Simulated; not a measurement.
All numbers below come from DFT PBE, scalar-relativistic, plane waves, PAW. Settings: cutoff 420 eV, Γ-centred meshes spaced at most about 0.3 Å⁻¹, and about 0.25 Å⁻¹ or finer for metals (2π included), Gaussian smearing. No spin polarisation.

These are static total energies at zero pressure.

Two relaxed structures of LiOs₂:

A.

```yaml
crystal:
  lattice:
    - [0.00000, 3.63465, 3.63465]
    - [3.63465, 0.00000, 3.63465]
    - [3.63465, 3.63465, 0.00000]
  atoms:
    - { symbol: Li, position: [0.00000, 0.00000, 0.00000] }
    - { symbol: Li, position: [0.25000, 0.25000, 0.25000] }
    - { symbol: Os, position: [0.62500, 0.62500, 0.62500] }
    - { symbol: Os, position: [0.12500, 0.62500, 0.62500] }
    - { symbol: Os, position: [0.62500, 0.62500, 0.12500] }
    - { symbol: Os, position: [0.62500, 0.12500, 0.62500] }
```

B.

```yaml
crystal:
  lattice:
    - [4.20636, 0.00000, 0.00000]
    - [-2.10318, 3.64282, 0.00000]
    - [0.00000, 0.00000, 5.90505]
  atoms:
    - { symbol: Li, position: [0.00000, 0.00000, 0.75000] }
    - { symbol: Li, position: [0.00000, 0.00000, 0.25000] }
    - { symbol: Os, position: [0.33333, 0.66667, 0.04525] }
    - { symbol: Os, position: [0.33333, 0.66667, 0.45476] }
    - { symbol: Os, position: [0.66667, 0.33333, 0.95476] }
    - { symbol: Os, position: [0.66667, 0.33333, 0.54524] }
```

Question: Which would you expect to be lower, and how large is the difference?

Answer: B is lower, by 201 meV/atom. A has the cubic Laves (C15) type, space group Fd-3m (No. 227), 16.0 Å³/atom and no gap on its mesh; B has space group P6_3/mmc (No. 194), 15.1 Å³/atom and no gap. Counting all near atoms (those within 1.25 times the shortest distance at each site; a plus sign parts nearer from farther groups), A has Li 16, Os 6+6 and B has Li 14, Os 7+3. The denser one is the lower, and pressure would at first widen the difference. Even the lower one lies +0.35 eV/atom against the reference forms of the elements (uncorrected), so neither is stable at this level. Origin: A, invented; B, invented, then shaken at random and relaxed again. The lowest form computed isn't among them: it has space group Immm (No. 71), 13.4 Å³/atom and lies 119 meV/atom below the best shown.

These runs have no spin–orbit coupling, which can matter for Os. Cells relaxed within their symmetry can be saddle points. Some candidate types were left out of the draw beforehand, so a known form may be missing.
